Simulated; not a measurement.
# ZnCd3Te4: properties of a relaxed candidate, part 3 of 3

The task, for ZnCd3Te4: see how the gap depends on the level of theory.

DFT PBE, scalar-relativistic, plane waves, PAW. Earlier steps stand in the parts before.

## 7. Level of theory: LDA

Contents of input.yaml:

```yaml
crystal:
  lattice:
    - [4.5958892, 0.0, 0.0]
    - [0.0, 4.5958892, 0.0]
    - [0.0, 0.0, 13.0604635]
  atoms:
    - { symbol: Zn, position: [0.0, 0.0, 0.0] }
    - { symbol: Cd, position: [0.5, 0.5, 0.758955] }
    - { symbol: Cd, position: [0.0, 0.0, 0.5] }
    - { symbol: Cd, position: [0.5, 0.5, 0.241045] }
    - { symbol: Te, position: [0.5, 0.0, 0.629494] }
    - { symbol: Te, position: [0.0, 0.5, 0.370506] }
    - { symbol: Te, position: [0.5, 0.0, 0.110991] }
    - { symbol: Te, position: [0.0, 0.5, 0.889009] }
basis:
  ecutwfc: 420
kpoints:
  mp_grid: { grid: [6, 6, 2] }
  band_path:
    path:
      - [[0.0, 0.0, 0.0], [0.0, 0.5, 0.0], [0.5, 0.5, 0.0], [0.0, 0.0, 0.0], [0.0, 0.0, 0.5], [0.0, 0.5, 0.5], [0.5, 0.5, 0.5], [0.0, 0.0, 0.5]]
      - [[0.0, 0.5, 0.0], [0.0, 0.5, 0.5]]
      - [[0.5, 0.5, 0.0], [0.5, 0.5, 0.5]]
    npoints: 14
hamiltonian:
  xc: lda
scf:
  occupations: { method: gaussian, width: 0.02 }
  n_extra_bands: 20
output:
  forces: true
  stress: true
  eigenvalues: true
  populations: true
  dos: { projected: true, de: 0.02, nscf_kmesh: { grid: [9, 9, 3] } }
  bader: true
```

The run is started by

```console
$ dft run input.yaml --threads 4 --pin off --max-ram 8192MiB --backend cpu --events-out ev --progress --plain --runs-dir out
```

Log:

```text
Warning: RAYON_NUM_THREADS=4 ignored (pool sized by the plan → 4); use --threads N
scf.n_extra_bands = 20 over 68 filled bands (N_el = 136.0): the run solves 88 bands
Engine: dft, x86_64-unknown-linux-gnu
Pseudopotentials: kind: paw
Pseudopotential: Zn, paw, valence charge 12, recommended cutoff 420 eV (normal), Zn.paw
Pseudopotential: Cd, paw, valence charge 20, recommended cutoff 420 eV (normal), Cd.paw
Pseudopotential: Te, paw, valence charge 16, recommended cutoff 420 eV (normal), Te.paw
Functional definition: SPW92
  exchange = slater_x
  correlation = pw_c
Crystal: 8 atoms, lattice volume = 275.866 Å³
Basis set: ecut = 420 eV, 5395 PW (Γ)
Bands: 88, of which v1, the nominal top of the filled ones, is band 68 counted from 1 (67 counted from 0)
Symmetry: 8 space group operations
Space group: P-4m2 (ITA 115), of the structure as read, at distance tolerance 6.5e-5 Å
k-points: 20 of 72
Non-local potential: Zn, projectors of the file, l = 0: 2, l = 1: 2, l = 2: 3, l = 3: 1
Non-local potential: Cd, projectors of the file, l = 0: 3, l = 1: 2, l = 2: 2, l = 3: 1
Non-local potential: Te, projectors of the file, l = 0: 2, l = 1: 2, l = 2: 2, l = 3: 2
PAW form: soft (Blöchl's): semilocal exchange-correlation on the pseudo side does not see the compensation charge
PAW frozen core: Zn, regenerated for the run's functional, and the local potential with it (the file was generated under x = pbe(κ = 0.804, μ = 0.2195149727645171), c = pbe(β = 0.06672455060314922))
PAW frozen core: Cd, regenerated for the run's functional, and the local potential with it (the file was generated under x = pbe(κ = 0.804, μ = 0.2195149727645171), c = pbe(β = 0.06672455060314922))
PAW frozen core: Te, regenerated for the run's functional, and the local potential with it (the file was generated under x = pbe(κ = 0.804, μ = 0.2195149727645171), c = pbe(β = 0.06672455060314922))
PAW one-centre angular grid: Zn, 590 points (default); XC on 64 Gauss nodes
PAW one-centre angular grid: Cd, 590 points (default); XC on 64 Gauss nodes
PAW one-centre angular grid: Te, 590 points (default); XC on 64 Gauss nodes
Initial density: superposition of atomic densities (neutral atoms: chi_scale 0, normalization atom), corrected by the library's trained network
Initial wavefunctions: pseudopotential atomic-orbital guess
Functional: x = slater, c = lda
SCF iter   1: F=—  HF=-54911.310529 eV  |F-HF|=—  |Δ(HF+E_count)|=         —  Δρ=6.08e-3  dr2=7.92e-2  ethr=1.77e-3  ⟨swp⟩=6.8  Hψ=7060  notcnv=0  defer=95
preconditioner: auto → Resta (q_TF=auto, 2.425 Å⁻¹)  ε∞=3.7  [insulator: Δε(μ)=0.344 eV  Ē_g=11.578 eV  σ=0.020 eV  W_gap=1.00  n_scr=74 (ndim 8)  ℏωp=19.0 eV  f_vac=0.187  D(μ)=0.00/eV (n_scr^D=0)  ε∞_Penn≈3.7]
SCF iter   2: F=—  HF=-54911.286327 eV  |F-HF|=—  |Δ(HF+E_count)|=   2.42e-2  Δρ=2.47e-3  dr2=1.46e-2  ethr=5.83e-5  ⟨swp⟩=2.0  Hψ=2835  notcnv=0  defer=290
SCF iter   3: F=—  HF=-54911.283819 eV  |F-HF|=—  |Δ(HF+E_count)|=   2.51e-3  Δρ=8.27e-4  dr2=1.49e-3  ethr=1.08e-5  ⟨swp⟩=2.1  Hψ=2302  notcnv=0  defer=290
SCF iter   4: F=—  HF=-54911.283906 eV  |F-HF|=—  |Δ(HF+E_count)|=   8.73e-5  Δρ=4.04e-4  dr2=3.56e-4  ethr=1.09e-6  ⟨swp⟩=2.0  Hψ=1808  notcnv=0  defer=290
SCF iter   5: F=—  HF=-54911.283802 eV  |F-HF|=—  |Δ(HF+E_count)|=   1.04e-4  Δρ=1.34e-4  dr2=6.13e-5  ethr=2.62e-7  ⟨swp⟩=2.0  Hψ=1881  notcnv=0  defer=290
SCF iter   6: F=—  HF=-54911.283890 eV  |F-HF|=—  |Δ(HF+E_count)|=   8.80e-5  Δρ=5.16e-5  dr2=1.07e-5  ethr=4.50e-8  ⟨swp⟩=2.0  Hψ=1774  notcnv=0  defer=290
SCF iter   7: F=—  HF=-54911.283896 eV  |F-HF|=—  |Δ(HF+E_count)|=   6.15e-6  Δρ=9.40e-6  dr2=3.90e-7  ethr=7.90e-9  ⟨swp⟩=2.0  Hψ=1779  notcnv=0  defer=290
SCF iter   8: F=-54911.283897 eV  HF=-54911.283897 eV  |F-HF|=7.13e-9  |Δ(HF+E_count)|=   2.68e-7  Δρ=3.10e-6  dr2=2.33e-8  ethr=7.35e-11  ⟨swp⟩=12.2  Hψ=9238  notcnv=0
SCF 1 converged in 8 iterations: F = -54911.283897 eV  dr2 = 2.33e-8
NSCF: frozen V_eff on 129 k-points
NSCF: frozen V_eff on 30 k-points
SCF converged after 8 iterations
Free energy (F): -54911.283897 eV
Harris-Foulkes:  -54911.283897 eV  (|F-HF|=7.13e-9)
Internal energy: -54911.283897 eV  (E = F + TS)
E sigma→0 (E₀):  -54911.283897 eV
Fermi energy:    6.498865 eV
--- Per-component energies (eV) ---
  E_band       = -2763.652661
  E_kinetic    = 2369.055583
  E_local      = -20113.698087  (includes V_loc(G=0)·N_el)
  E_nonlocal   = -479.231571
  E_hartree    = 10074.417325
  E_xc         = -1153.083644
  E_vxc        = -1131.595396  (∫ρ·V_xc dr)
  E_paw        = -31640.987039  (= ΣΔE_a)
  E_vpaw       = -3557.015524  (= ΣTr[D̂ρ^β])
  E_aug_tail   = -0.001072  (compensation charges beyond the density's cutoff)
  E_ewald      = -13974.326884
  E_core_change = 6.571493  (= ΣΔE_core)
  E_smearing   = -0.000000  (= −TS)
  E_closure    = 0.000000  (closes the sum)
  Σ components = -54911.283897   (vs F -54911.283897, Δ=0.00e0)
--- Forces (eV/Å), atoms counted from 1 ---
  atom   1  Zn     0.00000000     0.00000000     0.00000000
  atom   2  Cd     0.00000000     0.00000000    -0.00217733
  atom   3  Cd     0.00000000     0.00000000     0.00000000
  atom   4  Cd     0.00000000     0.00000000     0.00217733
  atom   5  Te    -0.00000000     0.00000000     0.00013052
  atom   6  Te     0.00000000     0.00000000    -0.00013052
  atom   7  Te     0.00000000     0.00000000     0.03522145
  atom   8  Te     0.00000000     0.00000000    -0.03522145
  max |Σ_I F_I| component: 2.33e-24 eV/Å
--- Stress (GPa, compression-positive) ---
       -3.667599       0.000000       0.000000
        0.000000      -3.667599       0.000000
        0.000000       0.000000      -3.688985
  P = ⅓ Tr σ = -3.6747 GPa (-36.747 kbar)
--- Band table (eV; the first three rows and the last of 20) ---
  k-point 0: bands = ["-95.4928", "-95.4927", "-95.4927", "-56.6360", "-56.6360", "-56.6350", "-56.6350", "-56.6327", "-56.6327", "-56.6286", "-56.6286", "-56.6283", "-29.6506", "-29.6504", "-29.6480", "-29.6480", "-29.6405", "-29.6400", "-29.6394", "-29.6394", "-29.6341", "-29.6339", "-29.5875", "-29.5875", "-29.5871", "-29.5871", "-29.5830", "-29.5830", "-29.5797", "-29.5796", "-29.5726", "-29.5725", "-4.8497", "-4.5485", "-4.4497", "-4.1920", "-1.7951", "-1.7951", "-1.7670", "-1.7480", "-1.7480", "-1.6963", "-1.6963", "-1.6728", "-1.6380", "-1.6217", "-1.5909", "-1.5820", "-1.5737", "-1.5663", "-1.3410", "-0.4191", "-0.4191", "-0.3358", "-0.2913", "-0.2794", "2.0105", "3.5434", "3.5441", "4.4593", "4.4593", "5.1937", "5.1937", "5.3758", "5.3758", "6.2377", "6.3042", "6.3042", "6.6929", "8.4736", "8.7677", "9.0936", "9.2342", "9.5085", "9.5864", "10.8328", "10.8328", "10.8339", "12.5461", "12.5461", "12.7289", "12.7289", "12.8066", "13.1258", "13.3889", "14.8158", "15.1153", "15.1153"]
  k-point 1: bands = ["-95.4928", "-95.4927", "-95.4927", "-56.6360", "-56.6360", "-56.6350", "-56.6350", "-56.6327", "-56.6327", "-56.6286", "-56.6286", "-56.6283", "-29.6506", "-29.6504", "-29.6480", "-29.6480", "-29.6405", "-29.6400", "-29.6395", "-29.6395", "-29.6341", "-29.6339", "-29.5875", "-29.5875", "-29.5871", "-29.5871", "-29.5830", "-29.5830", "-29.5798", "-29.5796", "-29.5726", "-29.5725", "-4.8257", "-4.6413", "-4.3410", "-4.2316", "-1.7957", "-1.7957", "-1.7850", "-1.7469", "-1.7469", "-1.6969", "-1.6969", "-1.6675", "-1.6326", "-1.6042", "-1.5820", "-1.5738", "-1.5663", "-1.5662", "-1.3798", "-0.4191", "-0.4191", "-0.3335", "-0.3052", "-0.2794", "2.4606", "2.4742", "4.5401", "4.5401", "4.8679", "4.8679", "4.9088", "4.9103", "5.8980", "5.8980", "6.0077", "6.0077", "7.9615", "8.0548", "8.6198", "8.8701", "9.1912", "9.3239", "10.1933", "10.2604", "11.3213", "11.3213", "11.4383", "11.4383", "13.5937", "13.6726", "13.8122", "14.0394", "14.0394", "14.2315", "14.2315", "14.4439"]
  k-point 2: bands = ["-95.4928", "-95.4927", "-95.4927", "-56.6361", "-56.6360", "-56.6350", "-56.6350", "-56.6327", "-56.6327", "-56.6286", "-56.6286", "-56.6283", "-29.6505", "-29.6503", "-29.6480", "-29.6480", "-29.6405", "-29.6401", "-29.6395", "-29.6394", "-29.6341", "-29.6339", "-29.5875", "-29.5874", "-29.5872", "-29.5872", "-29.5830", "-29.5829", "-29.5796", "-29.5795", "-29.5727", "-29.5725", "-4.7714", "-4.5073", "-4.4198", "-4.1968", "-1.7884", "-1.7790", "-1.7692", "-1.7481", "-1.7203", "-1.7030", "-1.6915", "-1.6366", "-1.6143", "-1.6041", "-1.5861", "-1.5788", "-1.5730", "-1.5688", "-1.3018", "-0.4174", "-0.4133", "-0.3297", "-0.2847", "-0.2669", "2.0605", "3.0730", "3.1774", "4.0760", "4.5935", "4.9092", "5.1619", "5.2501", "5.2686", "5.4426", "5.9255", "6.2307", "7.8292", "8.6425", "8.9949", "9.0852", "9.7293", "10.1987", "10.3025", "10.6287", "10.9757", "11.2911", "11.8101", "12.0690", "12.2165", "12.4014", "13.7398", "13.8874", "14.2090", "14.2446", "14.3050", "14.6523"]
  k-point 19: bands = ["-95.4928", "-95.4927", "-95.4927", "-56.6361", "-56.6361", "-56.6350", "-56.6350", "-56.6327", "-56.6327", "-56.6286", "-56.6286", "-56.6283", "-29.6496", "-29.6496", "-29.6488", "-29.6475", "-29.6405", "-29.6405", "-29.6402", "-29.6392", "-29.6336", "-29.6336", "-29.5878", "-29.5875", "-29.5874", "-29.5872", "-29.5826", "-29.5826", "-29.5788", "-29.5788", "-29.5728", "-29.5728", "-4.2384", "-4.2384", "-4.1982", "-4.1982", "-1.7061", "-1.7061", "-1.6886", "-1.6856", "-1.6664", "-1.6622", "-1.6402", "-1.6289", "-1.5936", "-1.5734", "-1.5706", "-1.4408", "-1.4408", "-1.1251", "-1.1251", "-0.3776", "-0.3450", "-0.2976", "-0.2037", "-0.2037", "1.5766", "2.1990", "2.2515", "2.2789", "4.1700", "4.2841", "4.2907", "4.3112", "4.3112", "4.3713", "4.4034", "4.4034", "9.2124", "9.3190", "9.4252", "9.4839", "9.4839", "9.5402", "9.5402", "9.6264", "13.4116", "13.4116", "13.5136", "13.5210", "13.6717", "13.6717", "13.6902", "13.8286", "15.1143", "15.5900", "15.6135", "15.7226"]
--- Löwdin populations: 8 sites ---
  site symbol       q [e]
     0     Zn     10.9033
     1     Cd     18.8991
     2     Cd     18.8956
     3     Cd     18.8991
     4     Te     16.8893
     5     Te     16.8893
     6     Te     16.8738
     7     Te     16.8738
  spilling = 0.006446 (of n_electrons = 136.000000)
--- Bader charges: 8 sites ---
  site symbol  charge [e]  shift [e]
     0     Zn      0.4784     0.0028
     1     Cd      0.4434     0.0004
     2     Cd      0.4481     0.0004
     3     Cd      0.4434     0.0004
     4     Te     -0.4493     0.0004
     5     Te     -0.4493     0.0004
     6     Te     -0.4574     0.0016
     7     Te     -0.4574     0.0016
  estimated error of the sums over rays = 2.9e-4 e
```

Wall time 44 s (4 threads of Intel Xeon 6975P-C (Granite Rapids), shared host); peak memory 2 GiB.

By site:

| atom | Löwdin electrons | Bader charge (e) | Bader volume (Å³) |
| --- | --- | --- | --- |
| Zn1 | 10.90 | +0.48 | 19.8 |
| Cd2 | 18.90 | +0.44 | 27.0 |
| Cd3 | 18.90 | +0.45 | 27.0 |
| Cd4 | 18.90 | +0.44 | 27.0 |
| Te5 | 16.89 | -0.45 | 44.4 |
| Te6 | 16.89 | -0.45 | 44.4 |
| Te7 | 16.87 | -0.46 | 43.1 |
| Te8 | 16.87 | -0.46 | 43.1 |

The Löwdin counts miss 0.88 of the 136 electrons, which the atomic orbitals do not span, so they are no charges.

From bands.tsv, the levels nearest the gap at the path's corners, in eV from the valence-band top:

| point | band 65 | band 66 | band 67 | band 68 | band 69 | band 70 | band 71 | band 72 |
| --- | --- | --- | --- | --- | --- | --- | --- | --- |
| Γ | -0.93 | -0.07 | 0.00 | 0.00 | 0.39 | 2.17 | 2.46 | 2.79 |
| X | -0.74 | -0.70 | -0.64 | -0.64 | 1.47 | 1.59 | 2.73 | 3.05 |
| M | -1.81 | -1.77 | -1.77 | -1.73 | 2.34 | 2.51 | 2.51 | 2.55 |
| Γ | -0.93 | -0.07 | 0.00 | 0.00 | 0.39 | 2.17 | 2.46 | 2.79 |
| Z | -0.41 | -0.41 | -0.30 | -0.30 | 1.66 | 1.75 | 2.32 | 2.57 |
| R | -1.07 | -0.70 | -0.64 | -0.64 | 2.00 | 2.29 | 2.31 | 2.38 |
| A | -1.99 | -1.93 | -1.90 | -1.90 | 2.91 | 3.01 | 3.12 | 3.18 |
| Z | -0.41 | -0.41 | -0.30 | -0.30 | 1.66 | 1.75 | 2.32 | 2.57 |
| X | -0.74 | -0.70 | -0.64 | -0.64 | 1.47 | 1.59 | 2.73 | 3.05 |
| R | -1.07 | -0.70 | -0.64 | -0.64 | 2.00 | 2.29 | 2.31 | 2.38 |
| M | -1.81 | -1.77 | -1.77 | -1.73 | 2.34 | 2.51 | 2.51 | 2.55 |
| A | -1.99 | -1.93 | -1.90 | -1.90 | 2.91 | 3.01 | 3.12 | 3.18 |

Highest filled and lowest empty level along the path:

```
distance (1/Å)  highest filled (eV)  lowest empty (eV)
          0.00                 0.00               0.39
          0.20                -0.05               1.37
          0.39                -0.23               2.02
          0.59                -0.52               1.55
          0.78                -0.76               1.69
          0.98                -1.07               2.71
          1.17                -1.60               2.60
          1.37                -1.73               2.34
          1.64                -1.26               2.50
          1.92                -0.60               2.56
          2.20                -0.12               1.12
          2.37                -0.01               0.48
          2.44                -0.07               0.88
          2.51                -0.18               1.30
          2.57                -0.30               1.66
          2.77                -0.27               1.74
          2.96                -0.36               1.66
          3.16                -0.52               1.89
          3.36                -0.76               2.18
          3.55                -1.14               2.63
          3.75                -1.53               2.65
          3.94                -1.90               2.91
          4.22                -1.34               2.70
          4.49                -0.48               2.55
          4.77                -0.19               1.77
          4.93                -0.64               1.47
          4.99                -0.64               1.58
          5.06                -0.64               1.78
          5.13                -0.64               1.99
          5.18                -1.74               2.36
          5.25                -1.79               2.48
          5.32                -1.86               2.70
          5.39                -1.90               2.91
```

States per cell in windows of 1 eV, from dos.tsv and pdos.tsv (zero at the valence-band top):

| from | to | total | Zn 3d | Cd 5s | Cd 4d | Te 5p |
| --- | --- | --- | --- | --- | --- | --- |
| -8 | -7 | 20.97 | 0.07 | 0.07 | 20.08 | 0.23 |
| -7 | -6 | 10.00 | 9.69 | 0.02 | 0.05 | 0.15 |
| -6 | -5 | 0.00 | 0.00 | 0.00 | 0.00 | 0.00 |
| -5 | -4 | 3.19 | 0.02 | 0.70 | 0.03 | 1.82 |
| -4 | -3 | 3.72 | 0.03 | 1.13 | 0.06 | 2.12 |
| -3 | -2 | 3.87 | 0.03 | 0.22 | 0.07 | 3.25 |
| -2 | -1 | 8.60 | 0.05 | 0.13 | 0.16 | 7.76 |
| -1 | 0 | 4.62 | 0.03 | 0.03 | 0.12 | 4.23 |
| 0 | 1 | 0.01 | 0.00 | 0.00 | 0.00 | 0.00 |
| 1 | 2 | 0.77 | 0.00 | 0.24 | 0.00 | 0.23 |
| 2 | 3 | 5.54 | 0.00 | 1.65 | 0.01 | 1.71 |
| 3 | 4 | 3.89 | 0.00 | 0.72 | 0.01 | 0.83 |
| 4 | 5 | 6.18 | 0.00 | 0.22 | 0.00 | 0.41 |
| 5 | 6 | 7.35 | 0.00 | 0.09 | 0.01 | 0.29 |

A further 81 or so states lie below the table's range.

## 8. The levels side by side

| level | gap (eV) | pressure (GPa) | CPU time | against the first |
| --- | --- | --- | --- | --- |
| PBE | 0.64 | 0.0 | 3.2 min | × 1 |
| r2SCAN | 1.14 | -1.1 | 4.2 min | × 1.3 |
| LDA | 0.39 | -3.7 | 2.9 min | × 0.92 |

All at the geometry relaxed with the first.

## 9. Results

The summary covers parts 1 to 3.

| quantity | value |
| --- | --- |
| gap (r2SCAN) | 1.14 eV, direct on the path |
| Bader charges (r2SCAN) | Zn +0.64, Cd +0.62 to +0.63, Te -0.63 to -0.62 e |
| gap over the zone (r2SCAN) | 1.14 eV, direct |
| valence top, conduction bottom (fractional k) (r2SCAN) | (0.000, 0.000, 0.000), (0.000, 0.000, 0.000) |
| hole masses (r2SCAN) | 0.08 to 2.82 m0 along the directions sampled |
| electron masses (r2SCAN) | 0.09 to 0.09 m0 along the directions sampled |
| gap (LDA) | 0.39 eV, direct on the path |
| Bader charges (LDA) | Zn +0.48, Cd +0.44 to +0.45, Te -0.46 to -0.45 e |

**Reading.** The gap runs from 0.39 eV with LDA to 1.14 eV with r2SCAN. At this fixed cell LDA gives -3.7 GPa, so it would relax to a smaller volume. These runs have no spin-orbit coupling; with Te it would split and shift bands.
